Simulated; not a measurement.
RbH in the rocksalt structure, relaxed with r2SCAN: 4 runs in a PAW code, each a construction of maximally localised Wannier functions. It is cubic, Fm-3m (No. 225); conventional cell a = 6.004 Å, 27.06 Å³ an atom. Around Rb lie 6 H at 3.00 Å; around H lie 6 Rb at 3.00 Å. Calculated for a static, non-magnetic cell.

```xyz
2
Lattice="0.0000 3.0021 3.0021 3.0021 0.0000 3.0021 3.0021 3.0021 0.0000" Properties=species:S:1:pos:R:3 pbc="T T T"
Rb    0.0000    0.0000    0.0000
H     3.0021    3.0021    3.0021
```

Windows count from the top of the filled bands; a dash means that no such window was set (without an outer window there is no disentanglement).

```tsv
functional	SCF mesh	trial orbitals	functions	mesh	window (eV)	frozen (eV)	Ω total (Å²)	Ω invariant (Å²)	largest spread (Å²)	least projectability	interpolation miss of the model's filled bands (eV, to the nearest computed level)
PBE	6×6×6	H s	1	6×6×6	–	–	1.99	1.99	1.99	0.93	0.005
r2SCAN	6×6×6	H s	1	6×6×6	–	–	1.90	1.90	1.90	0.94	0.004
HSE06	6×6×6	H s	1	6×6×6	–	–	1.90	1.90	1.90	0.94	–
```

**Question.** Estimate from these rows what the further settings give.
```json
{"functional": "PBE", "SCF mesh": "6×6×6", "trial orbitals": "H s", "functions": "1", "mesh": "4×4×4", "window (eV)": "–", "frozen (eV)": "–"}
```

**Answer.**
```json
{"functional": "PBE", "SCF mesh": "6×6×6", "trial orbitals": "H s", "functions": "1", "mesh": "4×4×4", "window (eV)": "–", "frozen (eV)": "–", "Ω total (Å²)": "1.87", "Ω invariant (Å²)": "1.87", "largest spread (Å²)": "1.87", "least projectability": "0.93", "interpolation miss of the model's filled bands (eV, to the nearest computed level)": "0.028"}
```

A dash in the last column means that the miss wasn't evaluated.

For H s with PBE the spread goes 1.87 Å² (4×4×4), 1.99 Å² (6×6×6): finite differences on a coarse mesh understate it.

Run times: 4 timed runs behind this (inputs of 2 atoms) took 0.67 to 44 s of wall time each, on 4 threads of AMD EPYC 7R43 (Zen 3). Launch command: `dft run input.yaml --threads 4 --pin off --max-ram 3686MiB --backend cpu --events-out ev --progress --plain --runs-dir out`. The hosts were shared with other jobs. The program was a development build.
